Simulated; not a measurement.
# Photoemission of Si(111) with SiH2Cl on 25 % of the top atoms and H on the rest

Wanted: the XPS lines and the band structure of Si(111) with SiH2Cl on 25 % of the top atoms and H on the rest.

Calculated with an electronic-structure code; DFT, PBE, plane-wave PAW, default files, scalar-relativistic.

### 1. The structure

The cell holds 35 atoms: 1 Cl, 9 H and 25 Si. Cell: a = 7.679 Å, b = 7.679 Å, c = 25.368 Å, α = 90.0°, β = 90.0°, γ = 60.0°. It derives from Si. How the cell was made: terminated face; group: SiH2Cl; share of top atoms: 0.25; rest: H; oxygen in back bonds: 0; lower face: H. Regions: ad, 7 atoms (1 Si, 1 Cl and 5 H); L1, 4 atoms (4 Si); L2, 4 atoms (4 Si); L3, 4 atoms (4 Si); mid, 4 atoms (4 Si); rest, 12 atoms (8 Si and 4 H). Vacuum lies along c.

### 2. Relaxation

Levels and vacuum steps follow bond lengths, so the atoms are relaxed first. 12 atoms are held to stand for the bulk. A dipole correction cancels the field between unlike faces.

input.yaml

```yaml
crystal:
  lattice:
    - [7.6791796437, 0.0, 0.0]
    - [3.8395898218, 6.6503646517, 0.0]
    - [0.0, 0.0, 25.3684769138]
  atoms:
    - { symbol: Cl, position: [5.7425e-05, 0.251710412, 0.724066998] }
    - { symbol: H, position: [0.817008284, 4.0703e-05, 0.716694068] }
    - { symbol: H, position: [0.18295153, 0.817008802, 0.716694068] }
    - { symbol: Si, position: [0.0, 0.0, 0.697076808] }
    - { symbol: H, position: [0.5, 0.0, 0.665541608] }
    - { symbol: H, position: [0.0, 0.5, 0.665541608] }
    - { symbol: H, position: [0.5, 0.5, 0.665541608] }
    - { symbol: Si, position: [0.0, 0.0, 0.611537577] }
    - { symbol: Si, position: [0.5, 0.0, 0.611537577] }
    - { symbol: Si, position: [0.0, 0.5, 0.611537577] }
    - { symbol: Si, position: [0.5, 0.5, 0.611537577] }
    - { symbol: Si, position: [0.833333333, 0.333333333, 0.580642818] }
    - { symbol: Si, position: [0.333333333, 0.333333333, 0.580642818] }
    - { symbol: Si, position: [0.833333333, 0.833333333, 0.580642818] }
    - { symbol: Si, position: [0.333333333, 0.833333333, 0.580642818] }
    - { symbol: Si, position: [0.833333333, 0.333333333, 0.48795854] }
    - { symbol: Si, position: [0.333333333, 0.333333333, 0.48795854] }
    - { symbol: Si, position: [0.833333333, 0.833333333, 0.48795854] }
    - { symbol: Si, position: [0.333333333, 0.833333333, 0.48795854] }
    - { symbol: Si, position: [0.166666667, 0.166666667, 0.45706378] }
    - { symbol: Si, position: [0.666666667, 0.166666667, 0.45706378] }
    - { symbol: Si, position: [0.166666667, 0.666666667, 0.45706378] }
    - { symbol: Si, position: [0.666666667, 0.666666667, 0.45706378] }
    - { symbol: Si, position: [0.166666667, 0.166666667, 0.364379502] }
    - { symbol: Si, position: [0.666666667, 0.166666667, 0.364379502] }
    - { symbol: Si, position: [0.166666667, 0.666666667, 0.364379502] }
    - { symbol: Si, position: [0.666666667, 0.666666667, 0.364379502] }
    - { symbol: Si, position: [0.0, 0.0, 0.333484743] }
    - { symbol: Si, position: [0.5, 0.0, 0.333484743] }
    - { symbol: Si, position: [0.0, 0.5, 0.333484743] }
    - { symbol: Si, position: [0.5, 0.5, 0.333484743] }
    - { symbol: H, position: [0.0, 0.0, 0.275933002] }
    - { symbol: H, position: [0.5, 0.0, 0.275933002] }
    - { symbol: H, position: [0.0, 0.5, 0.275933002] }
    - { symbol: H, position: [0.5, 0.5, 0.275933002] }
kpoints:
  mp_grid: { grid: [3, 3, 1] }
scf:
  occupations: { method: fermi_dirac, width: 0.02 }
  n_extra_bands: 25
hamiltonian:
  xc: pbe
  pseudopotentials: { kind: paw }
output:
  forces: true
  write_potential: true
  volumetric_format: []
efield:
  axis: 3
  dipole_correction: true
relax:
  f_tol: 0.03
  max_steps: 70
  constraints: [{ sites: [23, 24, 25, 26, 27, 28, 29, 30, 31, 32, 33, 34] }]
```

Command:

```sh
$ dft run input.yaml --threads 4 --pin off --max-ram 11264MiB --backend cpu --events-out ev --progress --plain --runs-dir out
```

Numbers of over 12 decimals in the logs are rounded to 6 here.

The program printed:

```text
scf.n_extra_bands = 25 over 58 filled bands (N_el = 116.0): the run solves 83 bands
Engine: dft, aarch64-unknown-linux-gnu
Pseudopotentials: kind: paw
Pseudopotential: Cl, paw, valence charge 7, recommended cutoff 420 eV (normal), Cl.paw
Pseudopotential: H, paw, valence charge 1, recommended cutoff 420 eV (normal), H.paw
Pseudopotential: Si, paw, valence charge 4, recommended cutoff 420 eV (normal), Si.paw
Functional definition: PBE
  parameter kappa = 0.804
  parameter beta = 0.066725
  exchange = pbe_x(kappa = kappa, mu = beta*pi^2/3)
  correlation = pbe_c(beta = beta)
Crystal: 35 atoms, lattice volume = 1295.551 Å³
Basis set: ecut = 420 eV, 25279 PW (Γ), exchange–correlation on 108×108×360 points (8 copies of the dense FFT grid, shifted against one another)
Bands: 83, of which v1, the nominal top of the filled ones, is band 58 counted from 1 (57 counted from 0)
Symmetry: 1 space group operations
Space group: P1 (ITA 1), of the structure as read, at distance tolerance 1.1e-4 Å
k-points: 5 of 9 (time reversal used)
Non-local potential: Cl, projectors of the file, l = 0: 2, l = 1: 2, l = 2: 2
Non-local potential: H, projectors of the file, l = 0: 2, l = 1: 1
Non-local potential: Si, projectors of the file, l = 0: 2, l = 1: 2, l = 2: 2
PAW form: soft (Blöchl's): semilocal exchange-correlation on the pseudo side does not see the compensation charge
PAW one-centre angular grid: Cl, 110 points (default); XC on 64 Gauss nodes
PAW one-centre angular grid: H, 110 points (default); XC on 64 Gauss nodes
PAW one-centre angular grid: Si, 110 points (default); XC on 64 Gauss nodes
Initial density: superposition of atomic densities (neutral atoms: chi_scale 0, normalization atom), corrected by the library's trained network
Initial wavefunctions: pseudopotential atomic-orbital guess
Functional: x = pbe(κ = 0.804, μ = 0.219515), c = pbe(β = 0.066725)
SCF iter   1: F=—  HF=-17117.281588 eV  |F-HF|=—  |Δ(HF+E_count)|=         —  Δρ=1.94e-3  dr2=4.56e-1  ethr=1.77e-3  p=-0.101 e·Å  D=-1.42e-2 V/Å  ΔV_dip=0.36 eV  dr2_dipole=1.45e-2  V_vac-E_F(+/−)=4.10/3.74 eV  ⟨swp⟩=8.4  Hψ=2333  notcnv=0  defer=28
efield: sawtooth ramp at fractional position 0.9500 (placed from the atoms, in the widest stretch of the axis that holds none; the zero of the levels goes with the place), width 0.1000; the density the first Hamiltonian is built on has a dipole p = -0.101 e·Å; the dipole correction subtracts the counter field D = -1.42e-2 V/Å, which shifts the + side's vacuum level by +0.36 eV against the − side's; the planar-averaged density in the ramp window peaks in size at 3.3e-5 e/Å³
preconditioner: auto → Resta (q_TF=auto, 1.825 Å⁻¹)  ε∞=2.9  [insulator: Δε(μ)=1.130 eV  Ē_g=8.003 eV  σ=0.020 eV  W_gap=1.00  n_scr=134 (ndim 8)  ℏωp=11.0 eV  f_vac=0.497  D(μ)=0.00/eV (n_scr^D=0)  ε∞_Penn≈2.9  vacuum switching on, ρ_ref=4.6e-3 e/Å³]
SCF iter   2: F=—  HF=-17117.218306 eV  |F-HF|=—  |Δ(HF+E_count)|=   6.33e-2  Δρ=8.04e-4  dr2=3.62e-2  ethr=3.93e-4  p=-0.024 e·Å  D=-3.36e-3 V/Å  ΔV_dip=0.09 eV  dr2_dipole=5.34e-3  V_vac-E_F(+/−)=4.30/4.21 eV  ⟨swp⟩=3.8  Hψ=591  notcnv=0  defer=97
SCF iter   3: F=—  HF=-17117.215302 eV  |F-HF|=—  |Δ(HF+E_count)|=   3.00e-3  Δρ=3.68e-4  dr2=3.64e-3  ethr=3.12e-5  p=-0.062 e·Å  D=-8.68e-3 V/Å  ΔV_dip=0.22 eV  dr2_dipole=9.01e-4  V_vac-E_F(+/−)=4.33/4.11 eV  ⟨swp⟩=3.2  Hψ=503  notcnv=0  defer=97
SCF iter   4: F=—  HF=-17117.216452 eV  |F-HF|=—  |Δ(HF+E_count)|=   1.15e-3  Δρ=2.15e-4  dr2=1.69e-3  ethr=3.14e-6  p=-0.042 e·Å  D=-5.83e-3 V/Å  ΔV_dip=0.15 eV  dr2_dipole=3.30e-4  V_vac-E_F(+/−)=4.30/4.15 eV  ⟨swp⟩=2.0  Hψ=669  notcnv=0  defer=97
SCF iter   5: F=—  HF=-17117.216766 eV  |F-HF|=—  |Δ(HF+E_count)|=   3.13e-4  Δρ=4.97e-5  dr2=5.14e-5  ethr=1.46e-6  p=-0.047 e·Å  D=-6.55e-3 V/Å  ΔV_dip=0.17 eV  dr2_dipole=1.74e-6  V_vac-E_F(+/−)=4.33/4.16 eV  ⟨swp⟩=2.0  Hψ=476  notcnv=0  defer=97
SCF iter   6: F=-17117.216803 eV  HF=-17117.216797 eV  |F-HF|=6.06e-6  |Δ(HF+E_count)|=   3.16e-5  Δρ=2.20e-5  dr2=6.80e-6  ethr=1.94e-8  p=-0.045 e·Å  D=-6.35e-3 V/Å  ΔV_dip=0.16 eV  dr2_dipole=2.24e-8  V_vac-E_F(+/−)=4.33/4.17 eV  ⟨swp⟩=12.0  Hψ=3960  notcnv=0
SCF 1 converged in 6 iterations: F = -17117.216803 eV  dr2 = 6.80e-6
  greatest PAW one-centre occupation: 0.911 electrons in one spin orbital (limit 2), on the Cl atom at site 0 (counted from 0), in its partial waves of l = 0
relax step   1: F+E_penalty+E_count = -17117.21680328 eV  Δ(F+E_penalty+E_count) = +0.000e0 eV  max|allowed force component| = 2.900e0 eV/Å  Δτ_max = 0.0000 Å  (6 SCF iters, dr2 threshold 2.25e-5 eV, accepted)
Initial density: handed on by an earlier stage of this run
Initial wavefunctions: those handed on with the density
iter 1 solved again at ethr=1.58e-4 eV; its pass at ethr=3.10e-3 eV (dr2=1.83e-1 eV) is discarded
SCF iter   1: F=—  HF=-17117.943602 eV  |F-HF|=—  |Δ(HF+E_count)|=         —  Δρ=4.02e-3  dr2=1.85e-1  ethr=1.58e-4  p=-0.045 e·Å  D=-6.35e-3 V/Å  ΔV_dip=0.16 eV  dr2_dipole=7.45e-6  V_vac-E_F(+/−)=4.34/4.18 eV  ⟨swp⟩=2.4  Hψ=1433  notcnv=0  defer=83
efield: sawtooth ramp at fractional position 0.9500 (handed on by an earlier solve), width 0.1000; the density the first Hamiltonian is built on has a dipole p = -0.045 e·Å; the dipole correction subtracts the counter field D = -6.35e-3 V/Å, which shifts the + side's vacuum level by +0.16 eV against the − side's; the planar-averaged density in the ramp window peaks in size at 2.1e-6 e/Å³
preconditioner: auto → Resta (q_TF=auto, 1.825 Å⁻¹)  ε∞=2.9  [insulator: Δε(μ)=1.084 eV  Ē_g=7.977 eV  σ=0.020 eV  W_gap=1.00  n_scr=134 (ndim 8)  ℏωp=11.0 eV  f_vac=0.492  D(μ)=0.00/eV (n_scr^D=0)  ε∞_Penn≈2.9  vacuum switching on, ρ_ref=4.6e-3 e/Å³]
SCF iter   2: F=—  HF=-17117.905223 eV  |F-HF|=—  |Δ(HF+E_count)|=   3.84e-2  Δρ=1.84e-3  dr2=3.15e-2  ethr=1.58e-4  p=-0.059 e·Å  D=-8.28e-3 V/Å  ΔV_dip=0.21 eV  dr2_dipole=4.07e-3  V_vac-E_F(+/−)=4.42/4.21 eV  ⟨swp⟩=3.0  Hψ=599  notcnv=0  defer=83
SCF iter   3: F=—  HF=-17117.902591 eV  |F-HF|=—  |Δ(HF+E_count)|=   2.63e-3  Δρ=6.06e-4  dr2=1.60e-2  ethr=2.72e-5  p=-0.130 e·Å  D=-1.81e-2 V/Å  ΔV_dip=0.46 eV  dr2_dipole=6.01e-3  V_vac-E_F(+/−)=4.61/4.15 eV  ⟨swp⟩=3.0  Hψ=782  notcnv=0  defer=83
SCF iter   4: F=—  HF=-17117.900545 eV  |F-HF|=—  |Δ(HF+E_count)|=   2.05e-3  Δρ=1.93e-4  dr2=1.13e-3  ethr=1.38e-5  p=-0.094 e·Å  D=-1.32e-2 V/Å  ΔV_dip=0.33 eV  dr2_dipole=3.33e-4  V_vac-E_F(+/−)=4.54/4.21 eV  ⟨swp⟩=2.8  Hψ=522  notcnv=0  defer=83
[...]
SCF iter   2: F=-17118.130406 eV  HF=-17118.130406 eV  |F-HF|=1.45e-8  |Δ(HF+E_count)|=   5.83e-5  Δρ=2.00e-6  dr2=7.74e-8  ethr=8.62e-11  p=-0.127 e·Å  D=-1.77e-2 V/Å  ΔV_dip=0.45 eV  dr2_dipole=5.82e-9  V_vac-E_F(+/−)=4.58/4.13 eV  ⟨swp⟩=8.0  Hψ=3055  notcnv=0
SCF 16 converged in 2 iterations: F = -17118.130406 eV  dr2 = 7.74e-8
relax step  16: F+E_penalty+E_count = -17118.13040594 eV  Δ(F+E_penalty+E_count) = -1.874e-7 eV  max|allowed force component| = 2.784e-2 eV/Å  Δτ_max = 0.0000 Å  (2 SCF iters, accepted)
NSCF: frozen V_eff on 5 k-points
the band table was solved once a step of the walk had ended and its energy, with any forces and stress, was formed, with the checks that follow a solve (2958 applications of the Hamiltonian). They found nothing against the state; the energy, forces and stress were not computed again (output.eigenvalues in the input reference)
WARN: The output density's exchange-correlation potential varies sharply where the density is thin. Do not read a vacuum level from v_tot or v_xc, or from such a field of the output density. On a cell that repeats whose density bears no net charge and no dipole along the vacuum's axis use v_es (v_loc + v_h of the components); under efield.dipole_correction with no amplitude use v_es + v_field, which holds any externa [...]
SCF converged after 2 iterations
Free energy (F): -17118.130406 eV
Harris-Foulkes:  -17118.130406 eV  (|F-HF|=1.45e-8)
Internal energy: -17118.130406 eV  (E = F + TS)
E sigma→0 (E₀):  -17118.130406 eV
Fermi energy:    0.202232 eV
Dipole field:    D = -0.017718 V/Å  (p = -0.126858 e·Å, saw-weighted, corrected)
Work function:   Φ+ = 4.5788 eV   Φ− = 4.1293 eV
Levels:          The Fermi level and band energies are counted from a zero that moves with the ramp; work functions are not
--- Per-component energies (eV) ---
  E_band       = -628.978961
  E_kinetic    = 1291.254644
  E_local      = -30418.973640  (includes V_loc(G=0)·N_el)
  E_nonlocal   = 692.368271
  E_hartree    = 14631.351479
  E_xc         = -1564.635783
  E_vxc        = -1390.368880  (∫ρ·V_xc dr)
  E_paw        = -13485.068857  (= ΣΔE_a)
  E_vpaw       = -65.967400  (= ΣTr[D̂ρ^β])
  E_aug_tail   = -0.010971  (compensation charges beyond the density's cutoff)
  E_efield     = 0.001124  (sawtooth field / dipole correction)
  E_vefield    = 0.015311  (∫n·V_field dr)
  E_ewald      = 11735.583328
  E_smearing   = -0.000000  (= −TS)
  E_closure    = 0.000000  (closes the sum)
  Σ components = -17118.130406   (vs F -17118.130406, Δ=0.00e0)
--- Forces (eV/Å), atoms counted from 1 ---
  atom   1  Cl    -0.02585795    -0.01624400    -0.00823496
  atom   2  H      0.02343610    -0.00896578    -0.01178834
  atom   3  H     -0.00276444     0.01612221    -0.00634996
  atom   4  Si     0.00957266     0.01385394     0.02783877
  atom   5  H     -0.00119087    -0.00015386    -0.00077823
  atom   6  H     -0.00081953    -0.00255501     0.00114624
  atom   7  H      0.00070651     0.00117710    -0.00070784
  atom   8  Si    -0.01009847    -0.00287959    -0.00076895
  atom   9  Si     0.00110286     0.00095512    -0.00079613
  atom  10  Si     0.00042916    -0.00024505    -0.00126113
  atom  11  Si     0.00061236    -0.00074160     0.00185985
  atom  12  Si    -0.00126949     0.00123580    -0.00260448
  atom  13  Si     0.00063523    -0.00048425    -0.00116524
  atom  14  Si     0.00307746     0.00288677     0.00844112
  atom  15  Si     0.00173473    -0.00254478     0.00102590
  atom  16  Si     0.00121814    -0.00030629     0.00116755
  atom  17  Si    -0.00078847     0.00000731    -0.00066145
  atom  18  Si    -0.00356915    -0.00167916    -0.00694803
  atom  19  Si    -0.00155638     0.00115369     0.00035993
  atom  20  Si    -0.00063947     0.00006000    -0.00151815
  atom  21  Si     0.00072091     0.00251157     0.00306027
  atom  22  Si     0.00306772    -0.00093532     0.00351549
  atom  23  Si    -0.00037537    -0.00122818     0.00080902
  atom  24  Si    -0.00302937    -0.00117187    -0.06178403
  atom  25  Si     0.00435153     0.01526862    -0.08778796
  atom  26  Si     0.01362626    -0.00493457    -0.08941709
  atom  27  Si    -0.01192572    -0.01013807    -0.05729071
  atom  28  Si    -0.00065286    -0.00042016     0.85145383
  atom  29  Si     0.00035502     0.00317441     0.85694351
  atom  30  Si     0.00253403    -0.00051508     0.85480729
  atom  31  Si    -0.00316187    -0.00188525     0.83764155
  atom  32  H     -0.00011079    -0.00014836    -0.77701699
  atom  33  H      0.00035423    -0.00133312    -0.77683477
  atom  34  H     -0.00059290     0.00037313    -0.77707132
  atom  35  H      0.00094414     0.00065367    -0.77913581
  max |Σ_I F_I| component: 1.49e-4 eV/Å
--- Band table (eV; the first three rows and the last of 5) ---
  k-point 0: bands = [... 54 lower, -0.8073, -0.8058, -0.3615, -0.3594, 0.7690, 0.7716, 0.7801, 1.2283, ... 21 higher]
  k-point 1: bands = [... 54 lower, -1.4644, -1.3993, -1.3060, -0.7608, 0.9135, 1.5270, 1.5638, 1.6130, ... 21 higher]
  k-point 2: bands = [... 54 lower, -1.4642, -1.3992, -1.3058, -0.7606, 0.9143, 1.5225, 1.5656, 1.6106, ... 21 higher]
  k-point 4: bands = [... 54 lower, -2.2761, -1.5357, -1.5035, -1.3925, 2.0076, 2.0407, 2.1082, 2.2394, ... 21 higher]
--- Relaxed structure (16 steps of the walk, 16 accepted, 0 SCFs on fresh bases) ---
  F+E_penalty+E_count = -17118.13040594 eV   max|allowed force component| = 2.784e-2 eV/Å
  atoms:
    - { symbol: Cl, position: [0.117273, 0.127745, 0.744411] }
    - { symbol: H, position: [0.774061, 0.076242, 0.724735] }
    - { symbol: H, position: [0.098061, 0.766804, 0.723864] }
    - { symbol: Si, position: [-0.013026, -0.018949, 0.706222] }
    - { symbol: H, position: [0.504162, -0.00207425, 0.671509] }
    - { symbol: H, position: [-0.00213095, 0.505208, 0.671506] }
    - { symbol: H, position: [0.499877, 0.499541, 0.672006] }
    - { symbol: Si, position: [0.000271191, -0.000160242, 0.613579] }
    - { symbol: Si, position: [0.501208, -0.000379761, 0.612331] }
    - { symbol: Si, position: [-0.000347563, 0.501382, 0.612341] }
    - { symbol: Si, position: [0.499897, 0.499793, 0.612726] }
    - { symbol: Si, position: [0.833503, 0.333342, 0.582516] }
    - { symbol: Si, position: [0.333300, 0.333293, 0.582175] }
    - { symbol: Si, position: [0.833805, 0.833858, 0.581323] }
    - { symbol: Si, position: [0.333526, 0.833300, 0.582379] }
    - { symbol: Si, position: [0.833637, 0.332895, 0.489216] }
    - { symbol: Si, position: [0.333411, 0.333342, 0.489035] }
    - { symbol: Si, position: [0.833578, 0.833561, 0.488472] }
    - { symbol: Si, position: [0.333163, 0.833401, 0.489131] }
    - { symbol: Si, position: [0.166775, 0.166634, 0.457511] }
    - { symbol: Si, position: [0.666551, 0.167034, 0.457374] }
    - { symbol: Si, position: [0.167063, 0.666479, 0.457366] }
    - { symbol: Si, position: [0.666666, 0.666393, 0.457554] }
    - { symbol: Si, position: [0.166666667, 0.166666667, 0.364379502] }
    - { symbol: Si, position: [0.666667, 0.166666667, 0.364379502] }
    - { symbol: Si, position: [0.166667, 0.666666667, 0.364379502] }
    - { symbol: Si, position: [0.666667, 0.666666667, 0.364379502] }
    - { symbol: Si, position: [0.0, 0.0, 0.333485] }
    - { symbol: Si, position: [0.500000, 0.0, 0.333485] }
    - { symbol: Si, position: [-2.7755575615628914e-17, 0.5, 0.333485] }
    - { symbol: Si, position: [0.500000, 0.5, 0.333485] }
    - { symbol: H, position: [0.0, 0.0, 0.275933002] }
    - { symbol: H, position: [0.500000, 0.0, 0.275933002] }
    - { symbol: H, position: [-2.7755575615628914e-17, 0.5, 0.275933002] }
    - { symbol: H, position: [0.500000, 0.5, 0.275933002] }
```

Run time: 3.9 min. Hardware: 4 threads of Arm Neoverse V1, shared host; peak memory 2.4 GiB.

Step by step:

| step | energy less that of the first step (eV) | largest force component (eV/Å) |
| --- | --- | --- |
| 1 | 0.0000 | 2.9005 |
| 2 | -0.6837 | 1.1299 |
| 3 | -0.8676 | 0.1565 |
| 4 | -0.8916 | 0.0706 |
| 5 | -0.8958 | 0.0416 |
| 6 | -0.9004 | 0.0217 |
| 7 | -0.9010 | 0.1611 |
| 8 | -0.9039 | 0.1057 |
| 9 | -0.9073 | 0.0473 |
| 10 | -0.9092 | 0.1484 |
| 11 | -0.9109 | 0.0688 |
| 12 | -0.9123 | 0.0103 |
| 13 | -0.9123 | 0.0103 |
| 14 | -0.9132 | 0.0582 |
| 15 | -0.9136 | 0.0280 |
| 16 | -0.9136 | 0.0278 |

The atoms that moved most (Å):

| atom | dx | dy | dz | length |
| --- | --- | --- | --- | --- |
| Cl1 | 0.424 | -0.824 | 0.516 | 1.061 |
| H3 | -0.845 | -0.334 | 0.182 | 0.926 |
| H2 | -0.037 | 0.507 | 0.204 | 0.548 |
| Si4 | -0.173 | -0.126 | 0.232 | 0.316 |
| H7 | -0.003 | -0.003 | 0.164 | 0.164 |
| H6 | 0.004 | 0.035 | 0.151 | 0.155 |
| H5 | 0.024 | -0.014 | 0.151 | 0.154 |
| Si8 | 0.001 | -0.001 | 0.052 | 0.052 |

This step gave:

```yaml
free_energy: -17118.1304 eV
fermi_energy: 0.2022 eV
symmetry_operations: 1
gap_on_the_k_mesh: 1.128 eV
ionisation_potential_upper_face: 5.140 eV
upper_vacuum_level_less_the_lowest_empty_level_kohn_sham_affinity: 4.011 eV
ionisation_potential_lower_face: 4.691 eV
```

The relaxation ends 26 meV an atom lower, with a largest force component of 0.028 eV/Å on the free atoms.

[end of part 1 of 4]

[Logs are printed without paths, hosts, clocks, repeated set-up lines and the standing remarks that a program may print on its own settings, such as how far it seeks lower states.]

[Hosts, paths, dates, database ids (printed as entryN), source tags and the programs' standing remarks are cut or masked in the printed files.]

[Maps of the electrostatic potential energy from the program leave out the sawtooth potential of an applied field or a dipole correction, so their vacuum need not be flat; work functions include it.]
